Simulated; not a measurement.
# The I–V curve of a Ti/MgO/Ti junction

What current flows through Ti/MgO/Ti, and is the curve linear and symmetric? Both electrodes are Ti hcp(0001); the barrier is MgO rock salt(111) (Mg and Mg faces). In the first transport cell, after relaxation, the nearest pair of electrode and barrier is Ti–Mg at 3.11 Å, at a slant, at the lower face and Ti–Mg at 3.10 Å, at a slant, at the upper one. All share a net of side 3.005 Å, which strains the lower electrode by +2.6 % and the barrier by +0.0 %, against typed lattice constants near PBE's. The first steps treat the bulk electrodes alone.

Method: PBE DFT, plane waves, PAW files, in the first sound run; inputs show where later runs differ.

### Step 1. The starting structure

The structure is hexagonal, space group P6_3/mmc (No. 194). Conventional cell: a = 3.005 Å, b = 3.005 Å, c = 4.567 Å, α = 90.00°, β = 90.00°, γ = 120.00°. Nearest to Ti lie 12 Ti at 2.87 to 3.00 Å.

### Step 2. Layer spacing of the electrode

The electrode is held to the junction's net and relaxed along the normal; its spacing is used for the ideal lead layers.

Input file input.yaml:

```yaml
crystal:
  lattice:
    - [3.005, 0.0, 0.0]
    - [-1.5025, 2.6024063384, 0.0]
    - [0.0, 0.0, 4.5666808874]
  atoms:
    - { symbol: Ti, position: [0.0, 0.0, 0.0] }
    - { symbol: Ti, position: [0.3333333333, 0.6666666667, 0.5] }
kpoints:
  mp_grid: { grid: [18, 18, 7] }
scf:
  occupations: { method: fermi_dirac, width: 0.1 }
  max_iter: 150
hamiltonian:
  xc: pbe
relax:
  f_tol: 0.01
  max_steps: 40
  cell: { fix: [a, b, angles] }
```

The run is started by

```
> dft run input.yaml --threads 4 --pin off --max-ram 16384MiB --backend cpu --events-out ev --progress --plain --runs-dir out
```

Numbers of over 12 decimals in the logs are rounded to 6 here.

Output:

```text
Engine: dft, aarch64-unknown-linux-gnu
Pseudopotentials: kind: paw
Pseudopotential: Ti, paw, valence charge 12, recommended cutoff 420 eV (normal), Ti.paw
Functional definition: PBE
  parameter kappa = 0.804
  parameter beta = 0.066725
  exchange = pbe_x(kappa = kappa, mu = beta*pi^2/3)
  correlation = pbe_c(beta = beta)
Crystal: 2 atoms, lattice volume = 35.712 Å³
Basis set: ecut = 420 eV, 675 PW (Γ), exchange–correlation on 48×48×64 points (8 copies of the dense FFT grid, shifted against one another)
Bands: 16, of which v1, the nominal top of the filled ones, is band 12 counted from 1 (11 counted from 0)
Symmetry: 24 space group operations
Space group: P63/mmc (ITA 194), of the structure as read, at distance tolerance 3.3e-5 Å
k-points: 148 of 2268
Non-local potential: Ti, projectors of the file, l = 0: 3, l = 1: 2, l = 2: 3, l = 3: 1
PAW form: soft (Blöchl's): semilocal exchange-correlation on the pseudo side does not see the compensation charge
PAW one-centre angular grid: Ti, 590 points (default); XC on 64 Gauss nodes
Initial density: superposition of atomic densities (neutral atoms: chi_scale 0, normalization atom), corrected by the library's trained network
Initial wavefunctions: pseudopotential atomic-orbital guess
Functional: x = pbe(κ = 0.804, μ = 0.219515), c = pbe(β = 0.066725)
SCF iter   1: F=—  HF=-4999.350826 eV  |F-HF|=—  |Δ(HF+E_count)|=         —  Δρ=4.85e-3  dr2=4.64e-3  ethr=1.77e-3  ⟨swp⟩=4.4  Hψ=22021  notcnv=0
automatic band count: the SCF goes on with 20 bands, as 16 were too few: the levels above may hold too much charge
preconditioner: auto → none  [metal: Δε(μ)=0.005 eV  Ē_g=4.038 eV  σ=0.100 eV  W_gap=0.01  n_scr=8 (ndim 8)  ℏωp=17.6 eV  f_vac=0.000  D(μ)=2.21/eV (n_scr^D=22)  sad-step TF]
SCF iter   2: F=—  HF=-4999.349652 eV  |F-HF|=—  |Δ(HF+E_count)|=   1.17e-3  Δρ=2.46e-3  dr2=1.46e-3  ethr=1.93e-5  ⟨swp⟩=1.0  Hψ=4144  notcnv=0
SCF iter   3: F=—  HF=-4999.349625 eV  |F-HF|=—  |Δ(HF+E_count)|=   2.69e-5  Δρ=2.56e-4  dr2=1.08e-5  ethr=6.09e-6  ⟨swp⟩=2.3  Hψ=3822  notcnv=0
SCF iter   4: F=—  HF=-4999.349606 eV  |F-HF|=—  |Δ(HF+E_count)|=   1.87e-5  Δρ=5.92e-5  dr2=9.13e-7  ethr=4.49e-8  ⟨swp⟩=2.3  Hψ=4800  notcnv=0
iter 5 did not close the SCF: its close was put off for the readings that it lacked (scf_convergence_deferred on its scf_iter line)
SCF iter   5: F=-4999.349606 eV  HF=-4999.349606 eV  |F-HF|=8.46e-9  |Δ(HF+E_count)|=   2.27e-8  Δρ=8.52e-6  dr2=9.92e-9  ethr=3.81e-9  ⟨swp⟩=3.0  Hψ=5423  notcnv=0
SCF iter   6: F=-4999.349606 eV  HF=-4999.349606 eV  |F-HF|=8.19e-12  |Δ(HF+E_count)|=   9.41e-9  Δρ=3.31e-7  dr2=9.91e-12  ethr=4.13e-11  ⟨swp⟩=2.0  Hψ=8361  notcnv=0
SCF 1 converged in 6 iterations: F = -4999.349606 eV  dr2 = 9.91e-12
  greatest PAW one-centre occupation: 0.999 electrons in one spin orbital (limit 2), on the Ti atom at site 1 (counted from 0), in its partial waves of l = 0
relax step   1: F+E_penalty+E_count = -4999.34960604 eV  Δ(F+E_penalty+E_count) = +0.000e0 eV  max|allowed force component| = 2.683e-16 eV/Å  Δτ_max = 0.0000 Å  P = -2.548 GPa  Ω = 35.712 Å³  fix = [a, b, alpha, beta, gamma]  reactions: a -3.931, b -3.931 GPa  (6 SCF iters, dr2 threshold 1.00e-7 eV, accepted)
Crystal: 2 atoms, lattice volume = 35.773 Å³
Basis set: ecut = 420 eV, 687 PW (Γ), exchange–correlation on 48×48×64 points (8 copies of the dense FFT grid, shifted against one another)
Bands: 20, of which v1, the nominal top of the filled ones, is band 12 counted from 1 (11 counted from 0)
Initial density: handed on by an earlier stage of this run
Initial wavefunctions: those handed on with the density
iter 1 solved again at ethr=7.11e-9 eV; its pass at ethr=3.10e-3 eV (dr2=1.71e-6 eV) is discarded
SCF iter   1: F=—  HF=-4999.349648 eV  |F-HF|=—  |Δ(HF+E_count)|=         —  Δρ=8.06e-5  dr2=1.51e-6  ethr=7.11e-9  ⟨swp⟩=2.1  Hψ=14140  notcnv=0
preconditioner: auto → none  [metal: Δε(μ)=0.003 eV  Ē_g=4.019 eV  σ=0.100 eV  W_gap=0.01  n_scr=8 (ndim 8)  ℏωp=17.6 eV  f_vac=0.000  D(μ)=2.26/eV (n_scr^D=22)]
SCF iter   2: F=—  HF=-4999.349627 eV  |F-HF|=—  |Δ(HF+E_count)|=   2.13e-5  Δρ=3.43e-5  dr2=1.61e-7  ethr=6.30e-9  ⟨swp⟩=2.1  Hψ=3458  notcnv=0
iter 3 did not close the SCF: its close was put off for the readings that it lacked (scf_convergence_deferred on its scf_iter line)
SCF iter   3: F=-4999.349627 eV  HF=-4999.349627 eV  |F-HF|=3.00e-9  |Δ(HF+E_count)|=   6.93e-8  Δρ=5.74e-6  dr2=3.25e-9  ethr=6.71e-10  ⟨swp⟩=2.0  Hψ=3406  notcnv=0
iter 4 did not close the SCF: its close was put off for the readings that it lacked (scf_convergence_deferred on its scf_iter line)
SCF iter   4: F=-4999.349627 eV  HF=-4999.349627 eV  |F-HF|=5.46e-12  |Δ(HF+E_count)|=   4.02e-9  Δρ=6.87e-7  dr2=1.03e-10  ethr=1.35e-11  ⟨swp⟩=3.0  Hψ=5380  notcnv=0
iter 5 did not close the SCF: its close was put off for the readings that it lacked (scf_convergence_deferred on its scf_iter line)
SCF iter   5: F=-4999.349627 eV  HF=-4999.349627 eV  |F-HF|=0.00e0  |Δ(HF+E_count)|=  2.00e-11  Δρ=4.21e-8  dr2=4.76e-13  ethr=1.00e-12  ⟨swp⟩=1.8  Hψ=3275  notcnv=0
SCF iter   6: F=-4999.349627 eV  HF=-4999.349627 eV  |F-HF|=9.09e-13  |Δ(HF+E_count)|=    0.00e0  Δρ=9.83e-9  dr2=1.14e-14  ethr=1.00e-12  ⟨swp⟩=1.0  Hψ=6512  notcnv=0
SCF 2 converged in 6 iterations: F = -4999.349627 eV  dr2 = 1.14e-14
relax step   2: F+E_penalty+E_count = -4999.34962673 eV  Δ(F+E_penalty+E_count) = -2.069e-5 eV  max|allowed force component| = 2.498e-16 eV/Å  Δτ_max = 0.0000 Å  P = -2.724 GPa  Ω = 35.773 Å³  energy of the carried Pulay correction = -5.273e-6 eV  fix = [a, b, alpha, beta, gamma]  reactions: a -4.046, b -4.046 GPa  (6 SCF iters, dr2 threshold 1.19e-7 eV, accepted)
Crystal: 2 atoms, lattice volume = 35.757 Å³
iter 1 solved again at ethr=5.16e-10 eV; its pass at ethr=3.10e-3 eV (dr2=1.24e-7 eV) is discarded
SCF iter   1: F=—  HF=-4999.349654 eV  |F-HF|=—  |Δ(HF+E_count)|=         —  Δρ=2.11e-5  dr2=1.04e-7  ethr=5.16e-10  ⟨swp⟩=2.1  Hψ=14133  notcnv=0
preconditioner: auto → none  [metal: Δε(μ)=0.003 eV  Ē_g=4.021 eV  σ=0.100 eV  W_gap=0.01  n_scr=8 (ndim 8)  ℏωp=17.6 eV  f_vac=0.000  D(μ)=2.26/eV (n_scr^D=22)]
iter 2 did not close the SCF: its close was put off for the readings that it lacked (scf_convergence_deferred on its scf_iter line)
SCF iter   2: F=-4999.349632 eV  HF=-4999.349632 eV  |F-HF|=2.82e-9  |Δ(HF+E_count)|=   2.19e-5  Δρ=9.45e-6  dr2=1.24e-8  ethr=4.35e-10  ⟨swp⟩=2.4  Hψ=3989  notcnv=0
iter 3 did not close the SCF: its close was put off for the readings that it lacked (scf_convergence_deferred on its scf_iter line)
SCF iter   3: F=-4999.349632 eV  HF=-4999.349632 eV  |F-HF|=1.85e-10  |Δ(HF+E_count)|=   4.71e-9  Δρ=1.33e-6  dr2=1.71e-10  ethr=5.16e-11  ⟨swp⟩=2.0  Hψ=3422  notcnv=0
iter 4 did not close the SCF: its close was put off for the readings that it lacked (scf_convergence_deferred on its scf_iter line)
SCF iter   4: F=-4999.349632 eV  HF=-4999.349632 eV  |F-HF|=2.73e-12  |Δ(HF+E_count)|=  2.38e-10  Δρ=1.93e-7  dr2=7.65e-12  ethr=1.00e-12  ⟨swp⟩=3.0  Hψ=5173  notcnv=0
iter 5 did not close the SCF: its close was put off for the readings that it lacked (scf_convergence_deferred on its scf_iter line)
SCF iter   5: F=-4999.349632 eV  HF=-4999.349632 eV  |F-HF|=9.09e-13  |Δ(HF+E_count)|=  3.64e-12  Δρ=7.36e-9  dr2=9.24e-15  ethr=1.00e-12  ⟨swp⟩=1.0  Hψ=2960  notcnv=0
SCF iter   6: F=-4999.349632 eV  HF=-4999.349632 eV  |F-HF|=0.00e0  |Δ(HF+E_count)|=    0.00e0  Δρ=1.18e-9  dr2=2.39e-16  ethr=1.00e-12  ⟨swp⟩=1.0  Hψ=6512  notcnv=0
SCF 3 converged in 6 iterations: F = -4999.349632 eV  dr2 = 2.39e-16
relax step   3: F+E_penalty+E_count = -4999.34963215 eV  Δ(F+E_penalty+E_count) = -5.423e-6 eV  max|allowed force component| = 4.441e-16 eV/Å  Δτ_max = 0.0000 Å  P = -2.677 GPa  Ω = 35.757 Å³  energy of the carried Pulay correction = -3.864e-6 eV  fix = [a, b, alpha, beta, gamma]  reactions: a -4.016, b -4.016 GPa  (6 SCF iters, dr2 threshold 1.59e-8 eV, accepted)
Initial wavefunctions: pseudopotential atomic-orbital guess (no wavefunctions were taken with the density)
iter 1 solved again at ethr=3.34e-9 eV; its pass at ethr=3.10e-3 eV (dr2=8.01e-7 eV) is discarded
SCF iter   1: F=—  HF=-4999.349652 eV  |F-HF|=—  |Δ(HF+E_count)|=         —  Δρ=7.84e-5  dr2=4.54e-8  ethr=3.34e-9  ⟨swp⟩=2.4  Hψ=19052  notcnv=0
SCF iter   2: F=—  HF=-4999.349635 eV  |F-HF|=—  |Δ(HF+E_count)|=   1.75e-5  Δρ=3.92e-5  dr2=1.13e-8  ethr=1.89e-10  ⟨swp⟩=1.7  Hψ=3747  notcnv=0
SCF iter   3: F=—  HF=-4999.349636 eV  |F-HF|=—  |Δ(HF+E_count)|=   1.39e-6  Δρ=5.93e-7  dr2=4.77e-11  ethr=4.72e-11  ⟨swp⟩=1.0  Hψ=2960  notcnv=0
iter 4 did not close the SCF: its close was put off for the readings that it lacked (scf_convergence_deferred on its scf_iter line)
SCF iter   4: F=-4999.349636 eV  HF=-4999.349636 eV  |F-HF|=2.73e-12  |Δ(HF+E_count)|=  3.37e-11  Δρ=1.96e-7  dr2=5.53e-12  ethr=1.00e-12  ⟨swp⟩=1.0  Hψ=2960  notcnv=0
iter 5 did not close the SCF: its close was put off for the readings that it lacked (scf_convergence_deferred on its scf_iter line)
SCF iter   5: F=-4999.349636 eV  HF=-4999.349636 eV  |F-HF|=9.09e-13  |Δ(HF+E_count)|=  4.55e-12  Δρ=5.68e-8  dr2=3.37e-13  ethr=1.00e-12  ⟨swp⟩=1.0  Hψ=2960  notcnv=0
iter 6 did not close the SCF: its close was put off for the readings that it lacked (scf_convergence_deferred on its scf_iter line)
SCF iter   6: F=-4999.349636 eV  HF=-4999.349636 eV  |F-HF|=0.00e0  |Δ(HF+E_count)|=    0.00e0  Δρ=7.04e-9  dr2=8.60e-15  ethr=1.00e-12  ⟨swp⟩=1.0  Hψ=2960  notcnv=0
iter 7 did not close the SCF: its close was put off for the readings that it lacked (scf_convergence_deferred on its scf_iter line)
SCF iter   7: F=-4999.349636 eV  HF=-4999.349636 eV  |F-HF|=0.00e0  |Δ(HF+E_count)|=  9.09e-13  Δρ=6.77e-10  dr2=1.37e-16  ethr=1.00e-12  ⟨swp⟩=1.0  Hψ=2960  notcnv=0
SCF iter   8: F=-4999.349636 eV  HF=-4999.349636 eV  |F-HF|=0.00e0  |Δ(HF+E_count)|=    0.00e0  Δρ=6.78e-11  dr2=8.38e-19  ethr=1.00e-12  ⟨swp⟩=1.3  Hψ=6576  notcnv=0
SCF 4 converged in 8 iterations: F = -4999.349636 eV  dr2 = 8.38e-19
relax step   4: F+E_penalty+E_count = -4999.34963597 eV  Δ(F+E_penalty+E_count) = -3.819e-6 eV  max|allowed force component| = 4.441e-16 eV/Å  Δτ_max = 0.0000 Å  P = -2.677 GPa  Ω = 35.757 Å³  fix = [a, b, alpha, beta, gamma]  reactions: a -4.016, b -4.016 GPa  stress off target by 5.64e-4 GPa on what of the cell is left free  SCF on the basis re-selected at this cell (its energy is not comparable with the rows above)  (8 SCF iters)
basis re-selected at this cell: Δ(F+E_penalty+E_count) = -3.819e-6 eV, ΔP = -0.000 GPa vs the last step (what re-selecting the basis moved, of the pressure what is left beyond the Pulay correction that the steps carried, after the strain that the cell walked since its last selection, with what the two solves' SCF thresholds leave and, on support functions, any second-order correction that the steps lacked; it is no m [...]
SCF converged after 8 iterations
Free energy (F): -4999.349636 eV
Harris-Foulkes:  -4999.349636 eV  (|F-HF|=0.00e0)
Internal energy: -4999.271052 eV  (E = F + TS)
E sigma→0 (E₀):  -4999.310344 eV
Entropy (-TS):   -0.078584 eV (-39.292 meV/atom)
Fermi energy:    12.919118 eV
--- Per-component energies (eV) ---
  E_band       = -326.435124
  E_kinetic    = 543.319974
  E_local      = -1659.785348  (includes V_loc(G=0)·N_el)
  E_nonlocal   = 16.069443
  E_hartree    = 679.294020
  E_xc         = -194.450910
  E_vxc        = -243.216957  (∫ρ·V_xc dr)
  E_paw        = -2094.950684  (= ΣΔE_a)
  E_vpaw       = -341.410523  (= ΣTr[D̂ρ^β])
  E_aug_tail   = 0.000246  (compensation charges beyond the density's cutoff)
  E_ewald      = -2288.767793
  E_smearing   = -0.078584  (= −TS)
  E_closure    = 0.000000  (closes the sum)
  Σ components = -4999.349636   (vs F -4999.349636, Δ=0.00e0)
--- Forces (eV/Å), atoms counted from 1 ---
  atom   1  Ti     0.00000000    -0.00000000     0.00000000
  atom   2  Ti     0.00000000     0.00000000     0.00000000
  max |Σ_I F_I| component: 3.70e-17 eV/Å
--- Stress (GPa, compression-positive) ---
       -4.015840       0.000000       0.000000
        0.000000      -4.015840       0.000000
        0.000000       0.000000      -0.000564
  P = ⅓ Tr σ = -2.6774 GPa (-26.774 kbar)
--- Relaxed structure (3 steps of the walk, 3 accepted, 1 SCFs on fresh bases) ---
  F+E_penalty+E_count = -4999.34963597 eV   max|allowed force component| = 4.441e-16 eV/Å   (the final SCF, on the basis selected at the relaxed cell)
  cell:  # Å, volume = 35.7565 Å³
    - [3.005000, 0, 0.0]
    - [-1.502500, 2.602406, 0.0]
    - [0.0, 0.0, 4.572310]
  atoms:
    - { symbol: Ti, position: [9.251858539620032e-18, -5.0885221963063393e-17, 0.0] }
    - { symbol: Ti, position: [0.333333, 0.666667, 0.500000] }
```

The job ended after 4.2 s (4 threads of Arm Neoverse V2, shared host; peak memory 0.32 GiB).

Relaxation path:

| step | energy less that of the first step (eV) | largest force component (eV/Å) | pressure (GPa) | volume (Å³) |
| --- | --- | --- | --- | --- |
| 1 | 0.0000 | 0.0000 | -2.55 | 35.71 |
| 2 | 0.0000 | 0.0000 | -2.72 | 35.77 |
| 3 | 0.0000 | 0.0000 | -2.68 | 35.76 |
| 4* | 0.0000 | 0.0000 | -2.68 | 35.76 |

Relaxation steps marked * repeat the geometry before them on a plane-wave basis chosen anew for their cell, so energy and pressure can jump there.

Forces are held to the 24 operations that the run works with; a distortion that breaks them can't arise in this run.

| conventional cell, symmetrised | before | after | change |
| --- | --- | --- | --- |
| a (Å) | 3.005 | 3.005 | +0.0 % |
| b (Å) | 3.005 | 3.005 | +0.0 % |
| c (Å) | 4.567 | 4.572 | +0.1 % |
| volume (Å³/atom) | 17.86 | 17.88 | +0.1 % |

The relaxed structure:

```cif
data_structure
_symmetry_space_group_name_H-M 'P 1'
_symmetry_Int_Tables_number 1
_cell_length_a 3.0050
_cell_length_b 3.0050
_cell_length_c 4.5723
_cell_angle_alpha 90.000
_cell_angle_beta 90.000
_cell_angle_gamma 120.000
_cell_volume 35.76
loop_
_atom_site_label
_atom_site_type_symbol
_atom_site_fract_x
_atom_site_fract_y
_atom_site_fract_z
_atom_site_occupancy
Ti1 Ti 0.00000 0.00000 0.00000 1
Ti2 Ti 0.33333 0.66667 0.50000 1
```

Numbers from this step:

```yaml
free_energy: -4999.3496 eV
fermi_energy: 12.92 eV
pressure: -2.677 GPa
```

(Part 1 of 4 ends here.)

[Logs are printed without paths, hosts, clocks, repeated set-up lines and the standing remarks that a program may print on its own settings, such as how far it seeks lower states.]

[Hosts, paths, dates, database ids (printed as entryN), source tags and the programs' standing remarks are cut or masked in the printed files.]
